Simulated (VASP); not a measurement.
# AlRu (P4/mmm) in VASP: notebook

One crystal, AlRu, is run at these levels: r2SCAN, PBEsol+D3; tasks: elastic constants, band structure.

Everything below comes from runs of VASP 6.6.1. Logs are shortened: lines on timing, memory, paths and dates and some standing lists are left out, and cuts for length are marked.

## (1) The crystal as given

Symmetry: P4/mmm, No. 123, tetragonal system. The conventional cell has a = 2.851 Å, b = 2.851 Å, c = 3.866 Å, α = 90.00°, β = 90.00°, γ = 90.00°. Al (site symmetry 4/mmm) has 8 Ru at 2.79 Å and 4 Al at 2.85 Å as nearest neighbours. Ru (site symmetry 4/mmm) is surrounded by 8 Al at 2.79 Å and 4 Ru at 2.85 Å.

The cell was built by a generator and needn't be a form met in nature.

## (2) Elastic constants, r2SCAN

Contents of POSCAR:

```
AlRu
1.0
    2.8507109300      0.0000000000      0.0000000000
    0.0000000000      2.8507109300      0.0000000000
    0.0000000000      0.0000000000      3.8660285800
Al Ru
1 1
Direct
    0.5000000000      0.5000000000      0.5000000000
    0.0000000000      0.0000000000      0.0000000000
```

Contents of INCAR.step1:

```
PREC = Accurate ; ENCUT = 600
EDIFF = 1E-8 ; ISMEAR = 1
SIGMA = 0.1 ; LREAL = False
LASPH = True ; NELM = 80
ALGO = Normal ; ISIF = 3
LWAVE = False ; LCHARG = False
METAGGA = R2SCAN ; LMIXTAU = True
IBRION = 2 ; NSW = 40
EDIFFG = -0.002
```

Contents of INCAR.step2:

```
PREC = Accurate ; ENCUT = 600
EDIFF = 1E-8 ; ISMEAR = 1
SIGMA = 0.1 ; LREAL = False
LASPH = True ; NELM = 80
ALGO = Normal ; ISIF = 3
LWAVE = False ; LCHARG = False
METAGGA = R2SCAN ; LMIXTAU = True
IBRION = 6 ; NFREE = 2
POTIM = 0.015 ; NSW = 1
```

Contents of KPOINTS:

```
Automatic mesh
0
Gamma
  7 7 5
```

Potentials or basis: VASP PAW PBE potentials, release 64 (Al, Ru_pv).

Run with:

```sh
$ cat potpaw_PBE.64/Al/POTCAR potpaw_PBE.64/Ru_pv/POTCAR > POTCAR
$ cp INCAR.step1 INCAR
$ mpirun -np 1 vasp_std > vasp.out
$ cp CONTCAR POSCAR
$ cp INCAR.step2 INCAR
$ mpirun -np 1 vasp_std > vasp.out
```

OUTCAR:

```text
PREC = Accurate
   ENCUT = 600
   EDIFF = 1E-8
   ISMEAR = 1
   LREAL = False
   LASPH = True
   NELM = 80
   ISIF = 3
   METAGGA = R2SCAN
   IBRION = 6
   NFREE = 2
   POTIM = 0.015
   NSW = 1

 ion  position               nearest neighbor table
   1  0.500  0.500  0.500-   2 2.58   2 2.58   2 2.58   2 2.58   2 2.58   2 2.58   2 2.58   2 2.58

   2  0.000  0.000  0.000-   1 2.58   1 2.58   1 2.58   1 2.58   1 2.58   1 2.58   1 2.58   1 2.58

  LATTYP: Found a simple tetragonal cell.
 ALAT       =     2.9931893537
 C/A-ratio  =     0.9901689307

  Lattice vectors:

 A1 = (   2.9931893537,   0.0000000000,   0.0000000000)
 A2 = (   0.0000000000,   2.9931893537,   0.0000000000)
 A3 = (   0.0000000000,   0.0000000000,   2.9637631019)

Analysis of symmetry for initial positions (statically):
=====================================================================
 Subroutine PRICEL returns:
 Original cell was already a primitive cell.

 Routine SETGRP: Setting up the symmetry group for a
 simple tetragonal supercell.

 Subroutine GETGRP returns: Found 16 space group operations
 (whereof 16 operations were pure point group operations)
 out of a pool of 16 trial point group operations.

The static configuration has the point symmetry D_4h.

Analysis of symmetry for dynamics (positions and initial velocities):
=====================================================================
 Subroutine PRICEL returns:
 Original cell was already a primitive cell.

 Routine SETGRP: Setting up the symmetry group for a
 simple tetragonal supercell.

 Subroutine GETGRP returns: Found 16 space group operations
 (whereof 16 operations were pure point group operations)
 out of a pool of 16 trial point group operations.

The dynamic configuration has the point symmetry D_4h.

 Subroutine INISYM returns: Found 16 space group operations
 (whereof 16 operations are pure point group operations),
 and found     1 'primitive' translations

----------------------------------------------------------------------------------------

                                     Primitive cell

  volume of cell :      26.5529

  direct lattice vectors                    reciprocal lattice vectors
     2.993189354  0.000000000  0.000000000     0.334091794  0.000000000  0.000000000
     0.000000000  2.993189354  0.000000000     0.000000000  0.334091794  0.000000000
     0.000000000  0.000000000  2.963763102     0.000000000  0.000000000  0.337408884

  length of vectors
     2.993189354  2.993189354  2.963763102     0.334091794  0.334091794  0.337408884

  position of ions in fractional coordinates (direct lattice)
     0.500000000  0.500000000  0.500000000
     0.000000000  0.000000000  0.000000000

  ion indices of the primitive-cell ions
   primitive index   ion index
                 1           1
                 2           2

----------------------------------------------------------------------------------------

 KPOINTS: Automatic mesh

Automatic generation of k-mesh.
 Grid dimensions read from file:
 generate k-points for:    7    7    5

 Generating k-lattice:

  Cartesian coordinates                     Fractional coordinates (reciprocal lattice)
     0.047727399  0.000000000  0.000000000     0.142857143  0.000000000  0.000000000
     0.000000000  0.047727399  0.000000000     0.000000000  0.142857143  0.000000000
     0.000000000  0.000000000  0.067481777     0.000000000  0.000000000  0.200000000

  Length of vectors
     0.047727399  0.047727399  0.067481777

  Shift w.r.t. Gamma in fractional coordinates (k-lattice)
     0.000000000  0.000000000  0.000000000

 Subroutine IBZKPT returns following result:
 ===========================================

 Found     30 irreducible k-points:

 Following reciprocal coordinates:
            Coordinates               Weight
  0.000000  0.000000  0.000000      1.000000
  0.142857  0.000000  0.000000      4.000000
  0.285714  0.000000  0.000000      4.000000
  0.428571  0.000000  0.000000      4.000000
[... 66 lines left out ...]
   AEXX    =    0.0000 exact exchange contribution
   IVDW    =     0    specifies the selected vdW correction
   LEPSILON=     F    determine dielectric tensor
   LRPA    =     F    only Hartree local field effects (RPA)
 finite differences with symmetry
 non-spin polarized calculation
 Methfessel and Paxton  Order N= 1 SIGMA  =   0.10
  energy-cutoff  :      600.00
  volume of cell :       26.55
 maximum number of plane-waves:       903
 NGX is ok and might be reduce to    24
   NGX = 11   NGY = 11   NGZ = 11

--------------------------------------- Ionic step        1  -------------------------------------------

 number of electron      16.9999996 magnetization

 Free energy of the ion-electron system (eV)
  ---------------------------------------------------
  ext. energy  EPLUGINS =         0.00000000
  ---------------------------------------------------
  free energy    TOTEN  =       -33.60610755 eV

  energy without entropy =      -33.60567383  energy(sigma->0) =      -33.60596298

------------------------ aborting loop because EDIFF is reached ----------------------------------------

  FORCE on cell =-STRESS in cart. coord.  units (eV):
  Direction    XX          YY          ZZ          XY          YZ          ZX
  --------------------------------------------------------------------------------------
  -------------------------------------------------------------------------------------
  Total       -0.0013253     -0.0013253     -0.0035929      0.0000000     -0.0000000      0.0000000
  in kB       -0.0799684     -0.0799684     -0.2167916      0.0000000     -0.0000000      0.0000000
  external PRESSURE =      -0.1255761 kB  Pullay stress =       0.0000000 kB
[... 89 lines left out ...]
  FREE ENERGIE OF THE ION-ELECTRON SYSTEM (eV)
  ---------------------------------------------------
  free  energy   TOTEN  =       -33.5989385806 eV

  energy  without entropy=      -33.5978622039  energy(sigma->0) =      -33.59857979

[... ionic steps 4 to 18 ...]

--------------------------------------- Ionic step       19  -------------------------------------------

 number of electron      16.9999998 magnetization

------------------------ aborting loop because EDIFF is reached ----------------------------------------
[... 67 lines left out ...]
--------------------------------------- Ionic step       21  -------------------------------------------

 number of electron      16.9999997 magnetization

 Free energy of the ion-electron system (eV)
  ---------------------------------------------------
  ext. energy  EPLUGINS =         0.00000000
  ---------------------------------------------------
  free energy    TOTEN  =       -33.60522004 eV

  energy without entropy =      -33.60479348  energy(sigma->0) =      -33.60507785

 E-fermi :  10.7646     XC(G=0): -13.6587

 val. band max:       10.7568206635   @ k =   0.4286   0.1429   0.0000
 cond. band min:      10.8310774399   @ k =   0.0000   0.0000   0.0000
 fundamental gap:      0.0742567764
 Fermi energy:        10.7646340497

 k-point     1 :       0.0000    0.0000    0.0000
  band No.  band energies     occupation
      1     -32.3763      2.00000
      2     -32.3630      2.00000
      3     -32.3630      2.00000
      4       0.4636      2.00000
      5       6.9660      2.00000
      6       6.9815      2.00000
      7      10.8311      0.10632
      8      10.8869     -0.07091
      9      10.8869     -0.07091
     10      17.1323      0.00000
     11      17.1323      0.00000
     12      17.4644      0.00000
[... 331 lines left out ...]
 k-point    24 :       0.4286    0.0000    0.4000
  band No.  band energies     occupation
      1     -32.5784      2.00000
      2     -32.5535      2.00000
      3     -32.3232      2.00000
      4       4.4001      2.00000
      5       6.9860      2.00000
      6       8.9637      2.00000
      7       9.1925      2.00000
      8       9.4296      2.00000
      9       9.5021      2.00000
     10      12.7739      0.00000
     11      16.7487      0.00000
     12      18.0619      0.00000

 [... further k-points ...]

------------------------ aborting loop because EDIFF is reached ----------------------------------------

  FORCE on cell =-STRESS in cart. coord.  units (eV):
  Direction    XX          YY          ZZ          XY          YZ          ZX
  --------------------------------------------------------------------------------------
  -------------------------------------------------------------------------------------
  Total        0.0025413      0.0025413     -0.0024741      0.0000000      0.0000000      0.0000000
  in kB        0.1533367      0.1533367     -0.1492871      0.0000000      0.0000000      0.0000000
  external PRESSURE =       0.0524621 kB  Pullay stress =       0.0000000 kB
[... 17 lines left out ...]
  FREE ENERGIE OF THE ION-ELECTRON SYSTEM (eV)
  ---------------------------------------------------
  free  energy   TOTEN  =       -33.6052200407 eV

  energy  without entropy=      -33.6047934794  energy(sigma->0) =      -33.60507785

 INTERNAL STRAIN TENSORS FROM STRAINED CELLS
 ============================================

 INTERNAL STRAIN TENSOR FOR ION    1 for displacements in x,y,z  (eV/Angst):
          X           Y           Z          XY          YZ          ZX
  --------------------------------------------------------------------------------
  x     0.00000     0.00000     0.00000     0.00000     0.00000     0.00000
  y     0.00000     0.00000     0.00000     0.00000     0.00000     0.00000
  z     0.00000     0.00000     0.00000     0.00000     0.00000     0.00000

 INTERNAL STRAIN TENSORS FROM DISPLACED ATOMS
 ============================================

 INTERNAL STRAIN TENSOR FOR ION    1 for displacements in x,y,z  (eV/Angst):
          X           Y           Z          XY          YZ          ZX
  --------------------------------------------------------------------------------
  x     0.00000     0.00000     0.00000     0.00000     0.00000     0.00000
  y     0.00000     0.00000     0.00000     0.00000     0.00000     0.00000
  z     0.00000     0.00000     0.00000     0.00000     0.00000     0.00000

 INTERNAL STRAIN TENSOR FOR ION    2 for displacements in x,y,z  (eV/Angst):
          X           Y           Z          XY          YZ          ZX
  --------------------------------------------------------------------------------
  x     0.00000     0.00000     0.00000     0.00000     0.00000     0.00000
  y     0.00000     0.00000     0.00000     0.00000     0.00000     0.00000
  z     0.00000     0.00000     0.00000     0.00000     0.00000     0.00000

 Eigenvectors and eigenvalues of the dynamical matrix
 ----------------------------------------------------

   1 f  =    9.785359 THz    61.483227 2PiTHz  326.404458 cm-1    40.468977 meV
             X         Y         Z           dx          dy          dz
      1.496595  1.496595  1.481882     0.888123   -0.000000    0.000000
      0.000000  0.000000  0.000000    -0.459606    0.000000    0.000000
[... 21 lines left out ...]
   6 f/i=    0.008122 THz     0.051032 2PiTHz    0.270918 cm-1     0.033590 meV
             X         Y         Z           dx          dy          dz
      1.496595  1.496595  1.481882     0.000000    0.000000   -0.459786
      0.000000  0.000000  0.000000     0.000000    0.000000   -0.888030

--------------------------------------------------------------------------------------------------------

 ELASTIC MODULI CONTR FROM IONIC RELAXATION (kBar)
 Direction    XX          YY          ZZ          XY          YZ          ZX
 --------------------------------------------------------------------------------
 XX           0.0000      0.0000      0.0000      0.0000      0.0000      0.0000
 YY           0.0000      0.0000      0.0000      0.0000      0.0000      0.0000
 ZZ           0.0000      0.0000      0.0000      0.0000      0.0000      0.0000
 XY           0.0000      0.0000      0.0000      0.0000      0.0000      0.0000
 YZ           0.0000      0.0000      0.0000      0.0000      0.0000      0.0000
 ZX           0.0000      0.0000      0.0000      0.0000      0.0000      0.0000
 --------------------------------------------------------------------------------

 TOTAL ELASTIC MODULI (kBar)
 Direction    XX          YY          ZZ          XY          YZ          ZX
 --------------------------------------------------------------------------------
 XX        3699.1473   1297.4748   1634.3968      0.0000      0.0000     -0.0000
 YY        1297.4748   3699.1473   1634.3968      0.0000      0.0000     -0.0000
 ZZ        1634.3968   1634.3968   3453.3016      0.0000      0.0000     -0.0000
 XY           0.0000      0.0000      0.0000   1252.1548      0.0000      0.0000
 YZ           0.0000      0.0000      0.0000      0.0000   1353.7970      0.0000
 ZX          -0.0000     -0.0000     -0.0000      0.0000      0.0000   1353.7968
 --------------------------------------------------------------------------------
```

It took 14 min on 1 thread of Intel Xeon 6975P-C (Granite Rapids), shared host; peak memory 0.19 GiB.

What came out:

| Property | Result |
| --- | --- |
| Relaxed volume | 13.28 Å³/atom |
| Relaxed cell | a = 2.993 Å, b = 2.993 Å, c = 2.964 Å, α = 90.00°, β = 90.00°, γ = 90.00° |
| Space group after relaxing (to 0.05 Å) | Pm-3m (No. 221) |
| Voigt bulk modulus | 222 GPa |
| Highest phonon frequency at Γ, LO-TO splitting left out | 326 cm⁻¹ |

Step by step:
| step | energy change (eV) | largest force (eV/Å) | pressure (GPa) | volume (Å³) |
| --- | --- | --- | --- | --- |
| 1 | 0.0000 | 0.0000 | -21.43 | 31.42 |
| 2 | 0.1553 | 0.0000 | 54.51 | 22.76 |
| 3 | -0.3771 | 0.0000 | 2.03 | 27.02 |
| 4 | -0.3777 | 0.0000 | 2.97 | 26.90 |
| 5 | -0.6344 | 0.0000 | 3.69 | 26.44 |
| 6 | -0.8656 | 0.0000 | 9.88 | 25.51 |
| 7 | -0.8537 | 0.0000 | 14.59 | 25.06 |
| 8 | -0.8715 | 0.0000 | 12.18 | 25.27 |
| 9 | -0.8334 | 0.0000 | -10.90 | 28.13 |
| 10 | -0.9175 | 0.0000 | 0.86 | 26.46 |
| 11 | -0.9176 | 0.0000 | 1.10 | 26.43 |
| 12 | -0.9200 | 0.0000 | 0.16 | 26.53 |
| 13 | -0.9201 | 0.0000 | -0.08 | 26.56 |
| 14 | -0.9201 | 0.0000 | -0.05 | 26.56 |
| 15 | -0.9201 | 0.0000 | 0.02 | 26.55 |
| 16 | -0.9201 | 0.0000 | 0.00 | 26.55 |

Final structure:
```
CELL_PARAMETERS angstrom
2.99319 0.00000 0.00000
0.00000 2.99319 0.00000
0.00000 0.00000 2.96376
ATOMIC_POSITIONS crystal
Al 0.50000 0.50000 0.50000
Ru 0.00000 0.00000 0.00000
```

Phonon frequencies in cm⁻¹ (negative: imaginary):
| q point | frequencies |
| --- | --- |
| (0.000, 0.000, 0.000) | 0 0 0 317 326 326 |

Elastic tensor in Voigt notation (GPa, in the Cartesian axes of the cell as first typed):
```
370 130 163   0   0   0
130 370 163   0   0   0
163 163 345   0   0   0
  0   0   0 135   0   0
  0   0   0   0 135   0
  0   0   0   0   0 125
```

Clamped-ion elastic tensor (GPa):
```
370 130 163   0   0   0
130 370 163   0   0   0
163 163 345   0   0   0
  0   0   0 135   0   0
  0   0   0   0 135   0
  0   0   0   0   0 125
```

Caveat: the volume moved by over 15 % at a fixed basis, so the end points are rough; the PAW data sets were made with another functional, which shifts forces and pressure a little.

## (3) Band structure, PBEsol+D3 (atoms moved at random, drawn with an rms of 0.02 Å)

Contents of POSCAR:

```
AlRu
1.0
    2.8507109300      0.0000000000      0.0000000000
    0.0000000000      2.8507109300      0.0000000000
    0.0000000000      0.0000000000      3.8660285800
Al Ru
1 1
Cartesian
    1.4203980787      1.4315956712      1.9475234953
    0.0042903199     -0.0051911446      0.0016121339
```

Contents of INCAR.step1:

```
PREC = Accurate
ENCUT = 500
EDIFF = 1E-6
ISMEAR = 1
SIGMA = 0.1
LREAL = False
LASPH = True
NELM = 100
ALGO = Normal
ISIF = 2
LWAVE = False
LCHARG = True
LMAXMIX = 4
GGA = PS
IVDW = 11
NBANDS = 12
```

Contents of KPOINTS.step1:

```
Automatic mesh
0
Gamma
  9 9 7
```

Contents of INCAR.step2:

```
PREC = Accurate
ENCUT = 500
EDIFF = 1E-6
ISMEAR = 0
SIGMA = 0.05
LREAL = False
LASPH = True
NELM = 100
ALGO = Normal
ISIF = 2
LWAVE = False
LCHARG = False
LMAXMIX = 4
GGA = PS
IVDW = 11
NBANDS = 12
ICHARG = 11
```

Contents of KPOINTS.step2:

```
path GXMGZRAZ,XR,MA
10
line-mode
reciprocal
 0.0000000000  0.0000000000  0.0000000000  G
 0.0000000000  0.5000000000  0.0000000000  X

 0.0000000000  0.5000000000  0.0000000000  X
 0.5000000000  0.5000000000  0.0000000000  M

 0.5000000000  0.5000000000  0.0000000000  M
 0.0000000000  0.0000000000  0.0000000000  G

 0.0000000000  0.0000000000  0.0000000000  G
 0.0000000000  0.0000000000  0.5000000000  Z

 0.0000000000  0.0000000000  0.5000000000  Z
 0.0000000000  0.5000000000  0.5000000000  R

 0.0000000000  0.5000000000  0.5000000000  R
 0.5000000000  0.5000000000  0.5000000000  A

 0.5000000000  0.5000000000  0.5000000000  A
 0.0000000000  0.0000000000  0.5000000000  Z

 0.0000000000  0.5000000000  0.0000000000  X
 0.0000000000  0.5000000000  0.5000000000  R

 0.5000000000  0.5000000000  0.0000000000  M
 0.5000000000  0.5000000000  0.5000000000  A
```

Potentials or basis: VASP PAW PBE potentials, release 64 (Al, Ru).

Run with:

```sh
$ cat potpaw_PBE.64/Al/POTCAR potpaw_PBE.64/Ru/POTCAR > POTCAR
$ cp INCAR.step1 INCAR
$ cp KPOINTS.step1 KPOINTS
$ mpirun -np 1 vasp_std > vasp.out
$ cp INCAR.step2 INCAR
$ cp KPOINTS.step2 KPOINTS
$ mpirun -np 1 vasp_std > vasp.out
```

It took 2.1 min on 1 thread of AMD EPYC 7R43 (Zen 3), shared host; peak memory 0.21 GiB.

It converged, with:

```yaml
Band_gap_along_the_path: none (metal or under the smearing width)
Dispersion_energy_per_atom: -0.275 eV
```

Levels at the corners of the path, in eV from the Fermi level:
| point | band 3 | band 4 | band 5 | band 6 | band 7 | band 8 |
| --- | --- | --- | --- | --- | --- | --- |
| Γ | -3.17 | -0.04 | -0.04 | 0.61 | 0.97 | 6.79 |
| X | -3.14 | -2.40 | -0.66 | 0.30 | 2.87 | 5.98 |
| X | -3.14 | -2.40 | -0.66 | 0.30 | 2.87 | 5.98 |
| M | -2.14 | -1.93 | -0.44 | -0.44 | 2.17 | 4.86 |
| M | -2.14 | -1.93 | -0.44 | -0.44 | 2.17 | 4.86 |
| Γ | -3.17 | -0.04 | -0.04 | 0.61 | 0.97 | 6.79 |
| Γ | -3.17 | -0.04 | -0.04 | 0.61 | 0.97 | 6.79 |
| Z | -3.01 | -0.95 | -0.42 | -0.42 | 0.99 | 7.94 |
| Z | -3.01 | -0.95 | -0.42 | -0.42 | 0.99 | 7.94 |
| R | -2.56 | -0.98 | -0.60 | -0.23 | 0.01 | 3.32 |
| R | -2.56 | -0.98 | -0.60 | -0.23 | 0.01 | 3.32 |
| A | -3.69 | 0.26 | 1.94 | 2.17 | 3.07 | 4.24 |
| A | -3.69 | 0.26 | 1.94 | 2.17 | 3.07 | 4.24 |
| Z | -3.01 | -0.95 | -0.42 | -0.42 | 0.99 | 7.94 |
| X | -3.14 | -2.40 | -0.66 | 0.30 | 2.87 | 5.98 |
| R | -2.56 | -0.98 | -0.60 | -0.23 | 0.01 | 3.32 |
| M | -2.14 | -1.93 | -0.44 | -0.44 | 2.17 | 4.86 |
| A | -3.69 | 0.26 | 1.94 | 2.17 | 3.07 | 4.24 |

Caveat: the log is that of the step along the path at fixed density, whose energy, stress, charges and moments have no meaning; the PAW data sets were made with another functional, which shifts forces and pressure a little; pairwise dispersion overbinds metals, which lowers pressure and volume.
